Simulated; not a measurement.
All numbers below come from an electronic-structure code, DFT PBE, scalar-relativistic, plane waves, PAW. Settings: cutoff 420 eV, Γ-centred meshes spaced at most about 0.3 Å⁻¹, and about 0.25 Å⁻¹ or finer for metals (2π included), Gaussian smearing. No spin polarisation.

All energies are static (0 K, no zero-point motion).

Question: Which of these relaxed structures of WF3 is the lowest in energy?
1.

```
W F
1.0
     2.30558   -3.99330    0.00000
     2.30558    3.99330    0.00000
    -1.54618    0.00000    6.09369
W F
2 6
Direct
  0.16665 0.83335 0.00000
  0.83335 0.16665 0.00000
  0.75294 0.75294 0.77326
  0.24706 0.24706 0.22674
  0.57612 0.90519 0.22690
  0.09481 0.42388 0.77309
  0.42388 0.09481 0.77309
  0.90519 0.57612 0.22690
```

2.

```
W F
1.0
     6.43283    0.00000    0.00000
     0.00000    2.65608    0.00000
    -3.17939    0.00000    6.98513
W F
2 6
Direct
  0.15141 0.75000 0.15699
  0.84859 0.25000 0.84301
  0.44025 0.25000 0.28299
  0.21908 0.25000 0.95224
  0.55975 0.75000 0.71701
  0.91664 0.75000 0.66774
  0.08336 0.25000 0.33226
  0.78092 0.75000 0.04776
```

Answer: 1. The other, cell 2, lies 234 meV/atom higher. Forms: cell 1 C2/m; cell 2 P2_1/m. Counting F atoms around W (those within 1.25 times the shortest such distance or 1.15 times the sum of covalent radii, 1.27 where that leaves under three): cell 1 has W 6; cell 2 has W 7. Both come from invented guesses.

No dispersion correction is applied, so the spacing and binding between layers, chains or molecules are poorly described (C2/m, P2_1/m), and this can change margins and order among such cells. Spin–orbit coupling, which can matter for W, is left out. A magnetic state wasn't ruled out in cells without spin, among them P2_1/m. Cells relaxed within their symmetry can be saddle points. Some structure types and database cells were kept out of the candidates from the start, so a known form may be missing.
